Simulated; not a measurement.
Computed with DFT PBE, scalar-relativistic, plane waves, PAW. All cells share a 420 eV cutoff and Γ-centred k meshes spaced about 0.3 Å⁻¹ or finer (0.25 for metals, 2π included). No spin polarisation in the final relaxations.

All energies are static (0 K, no zero-point motion). All come from trial cells, and lower structures may exist.

Question: These unrelaxed guesses for In2Sb3O are each relaxed within their symmetry. Order them by the energy at which they end, lowest first.
A.

```xyz
6
Lattice="4.9095 0.0000 0.0000 0.0000 4.9095 0.0000 0.0000 0.0000 6.0419" Properties=species:S:1:pos:R:3 pbc="T T T"
In    2.4548    0.0000    4.9499
In    0.0000    2.4548    4.9499
Sb    2.4548    0.0000    1.9807
Sb    0.0000    2.4548    1.9807
Sb    0.0000    0.0000    3.6766
O     2.4548    2.4548    4.3361
```

B.

```xyz
6
Lattice="4.2500 0.0000 0.0000 -2.1250 3.6806 0.0000 0.0000 0.0000 10.0000" Properties=species:S:1:pos:R:3 pbc="T T T"
In    0.0000    0.0000    2.0500
In    0.0000    0.0000    7.9500
Sb    2.1250    1.2269    6.6500
Sb    0.0000    2.4537    3.3500
Sb    0.0000    0.0000    5.0000
O     0.0000    0.0000    0.0000
```

C.

```xyz
6
Lattice="4.1000 0.0000 0.0000 -2.0500 3.5507 0.0000 0.0000 0.0000 9.8500" Properties=species:S:1:pos:R:3 pbc="T T T"
In    2.0500    1.1836    8.7665
In    0.0000    2.3671    1.0835
Sb    2.0500    1.1836    2.7580
Sb    0.0000    2.3671    7.0920
Sb    0.0000    0.0000    4.9250
O     0.0000    0.0000    0.0000
```

D.

```xyz
6
Lattice="4.0000 0.0000 0.0000 0.0000 4.0000 0.0000 0.0000 0.0000 8.9600" Properties=species:S:1:pos:R:3 pbc="T T T"
In    2.0000    0.0000    8.0640
In    0.0000    2.0000    0.8960
Sb    2.0000    2.0000    2.9120
Sb    2.0000    2.0000    6.0480
Sb    0.0000    0.0000    4.4800
O     0.0000    0.0000    0.0000
```

Answer: D (ends in P-4m2, 0 meV/atom), B (ends in P-3m1, 38 meV/atom), C (ends in P-3m1, 57 meV/atom), A (ends in P4mm, 75 meV/atom).

No dispersion correction is applied, so the spacing and binding between layers, chains or molecules are poorly described (P4mm), and this can change margins and order among such cells. Spin–orbit coupling, which can matter for Sb, is left out. A magnetic state wasn't ruled out in cells without spin, among them P-4m2. Cells relaxed within their symmetry can be saddle points. Some structure types and database cells were kept out of the candidates from the start, so a known form may be missing.

Time and hardware: 8 of the runs behind this (PBE cell relaxation; inputs of 6 atoms) took 25 s to 5.6 min of wall time each (median 2.6 min), on one thread of Arm Neoverse V1. Launch command: `dft run input.yaml --threads 1 --pin off --max-ram 2560MiB --backend cpu --events-out ev --progress --plain --runs-dir out`. The hosts were shared, and the program was a development build.
